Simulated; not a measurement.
Level of theory: DFT PBE, scalar-relativistic, plane waves, PAW. All cells share a 420 eV cutoff and Γ-centred k meshes spaced at most about 0.3 Å⁻¹ (about 0.25 or finer for metals, 2π included). No spin polarisation.

All energies are static (0 K, no zero-point motion).

Question: Which of these relaxed structures of Zr2Si2C is the lowest in energy?
1.

```
Zr Si C
1.0
     3.67866    0.00000    0.00000
     0.00000    3.67866    0.00000
     0.00000    0.00000    5.63841
Zr Si C
2 2 1
Direct
  0.00000 0.50000 0.82560
  0.50000 0.00000 0.17440
  0.00000 0.50000 0.31673
  0.50000 0.00000 0.68327
  0.00000 0.00000 0.50000
```

2.

```
Zr Si C
1.0
     4.54453    0.00000    0.00000
     0.00000    3.17115    0.00000
    -1.09286    0.00000    5.39096
Zr Si C
2 2 1
Direct
  0.07875 0.50000 0.22584
  0.46607 0.00000 0.75550
  0.95903 0.50000 0.72776
  0.57447 0.00000 0.26470
  0.92168 0.00000 0.52619
```

3.

```
Zr Si C
1.0
    -1.64961    1.64961    7.19127
     1.64961   -1.64961    7.19127
     1.64961    1.64961   -7.19127
Zr Si C
2 2 1
Direct
  0.40603 0.40603 0.00000
  0.59397 0.59397 0.00000
  0.75000 0.25000 0.50000
  0.25000 0.75000 0.50000
  0.00000 0.00000 0.00000
```

Answer: 2. The next of these, cell 1, lies 0.31 eV/atom higher. Forms: cell 2 Pm; cell 1 P-4m2; cell 3 I4/mmm. Counting C or Si atoms around Zr (for each partner element, those within 1.25 times its shortest distance or 1.15 times the sum of covalent radii, where it is the nearest in units of that sum or under 1.3): cell 2 has Zr 8; cell 1 has Zr 8; cell 3 has Zr 8. Cell 3 holds Si–Si nets (shortest 2.33 Å) (bonds between like non-metal atoms; other contacts aren't counted). Origin: cell 1 and cell 3, invented; cell 2, invented, then shaken at random and relaxed again. Shaken at random and relaxed again, cell 1 falls into cell 2, 0.31 eV/atom lower, so it is a saddle point or a shallow minimum. The lowest form computed isn't among them: it has space group P-3m1 (No. 164), 15.9 Å³/atom and lies 263 meV/atom below the best shown.

Cells without such a test can be saddle points. Some candidate types were left out of the draw beforehand, so a known form may be missing.
